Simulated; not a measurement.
The numbers come from plane-wave PAW DFT: PBE, with U_eff = 3.77 eV on Ni d (all-electron-ortho-atomic projectors), no spin polarisation, 420 eV, 6×6×6 Γ-centred k points, fermi-dirac occupations (width 0.1 eV). Nothing was relaxed.

Computed maps in the lattice plane spanned by b (left to right, 5.90 Å, 18 points from zero) and c (bottom to top, 5.90 Å, 18 points from zero), 90° apart, at height 0.994 along a. The fields are smooth PAW ones with compensation charges, not the true ones near nuclei.

Valence density. Digits on a logarithmic scale: 0 up to 0.03 e/Å³, each further digit a factor of 1.6, 9 from 1.3 e/Å³ up:
```
999654556788776699
997543446789876679
666543345678875556
666654335677764445
677765445566543345
789876556665543345
799976679997543346
789876699999644556
777766699999655667
766555699998666787
654444579986567888
654334566655556787
543345566554445676
544456777643334566
655557898654334556
986567998754434579
998667888766555699
999656677777665699
```

ELF. Ten even steps from '0' (0.07) to '9' (0.79):
```
642134457999996124
211111136898997212
112310015899997211
478751004799974112
899985112467641014
899997311112210016
898998212221110137
999997114642123458
998884126852156667
787642124531277766
653111111221378766
641002332111477777
641025777531257787
531257888741014677
111478777641001332
221488766653111111
531278766776542124
952157667998874126
```

Q: The cell is NiAsSe. Which atoms lie within 0.2 Å of this plane, and where (fractions of b and c)?

A: Ni at (0.99, 0.99), Ni at (0.49, 0.51). The whole cell:
```
CELL_PARAMETERS angstrom
5.89586 0.00000 0.00000
0.00000 5.89586 0.00000
0.00000 0.00000 5.89586
ATOMIC_POSITIONS crystal
Ni 0.99440 0.99440 0.99440
Ni 0.50560 0.00560 0.49440
Ni 0.49440 0.50560 0.00560
Ni 0.00560 0.49440 0.50560
As 0.61820 0.61820 0.61820
As 0.88180 0.38180 0.11820
As 0.11820 0.88180 0.38180
As 0.38180 0.11820 0.88180
Se 0.38490 0.38490 0.38490
Se 0.11510 0.61510 0.88490
Se 0.88490 0.11510 0.61510
Se 0.61510 0.88490 0.11510
```

Origin: a known structure type with other elements, at an estimated volume, so it need not be a known compound. Caveats: no spin polarisation, so a magnetic state may lie lower.

Run time: the run behind this (12 atoms in its input) took 3 min on one thread (processor not recorded). The program was a development build.
